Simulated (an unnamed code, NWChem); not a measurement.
## Calibrating CAM-B3LYP/cc-pVDZ on O-containing molecules

The atomisation enthalpy at 298 K in kJ/mol of 6 O-containing molecules: x at CAM-B3LYP/cc-pVDZ, y from tabulated heats of molecules and atoms (Active Thermochemical Tables, CRC Handbook of Chemistry and Physics). Shapes, held fixed at every level: PBE0-D4/def2-TZVP. Flexible molecules stand in one conformer, not always the lowest. Computed values hold a harmonic thermal term (PBE0-D4/def2-TZVP) and the atoms' spin-orbit lowering. Programs: unnamed code, NWChem 7.3.0. A level may come from different programs for different species; with the same settings they agree closely.

| molecule | x (kJ/mol) | y (kJ/mol) |
| --- | --- | --- |
| C2H6O (ethanol) | 3174 | 3226 |
| C3H6O (allyl alcohol) | 3767 | 3832 |
| C3H6O (propionaldehyde) | 3839 | ? |
| C3H6O (acetone) | 3874 | 3924 |
| C3H8O (1-propanol) | 4333 | 4399 |
| C3H8O2 (dimethoxymethane) | 4691 | 4742 |

Fit y = c + s·x to the known rows and predict y for C3H6O (propionaldehyde).


1. Means of the 5 rows: x = 3967.80, y = 4024.6.
2. Σ(Δx)² = 1335627, Σ(Δx·Δy) = 1337594, so the slope is 1337594/1335627 = 1.0015.
3. Intercept: 4024.6 − (1.0015) × 3967.80 = 50.8. The largest residual of the fit is 8.7.
4. C3H6O (propionaldehyde): 50.8 + 1.0015 × 3839 = 3896 kJ/mol.

The tabulated heats give 3893 kJ/mol, so the prediction is off by +3 kJ/mol, within the largest residual. Uncorrected, CAM-B3LYP/cc-pVDZ misses it by -54 kJ/mol, and the other rows by 57 on average. The line removes about 90 % of this miss. Left out in turn, the other rows are missed by 12 kJ/mol on average, so much of the error is systematic among these molecules.

Timing: PBE0-D4/def2-TZVP vibrational analysis in the unnamed code (4 runs, 9 to 13 atoms), 63 s to 2.4 min each on 2 to 4 threads. Each time covers all that its run computed. Some hosts were shared with other jobs. The unnamed code was a development build.
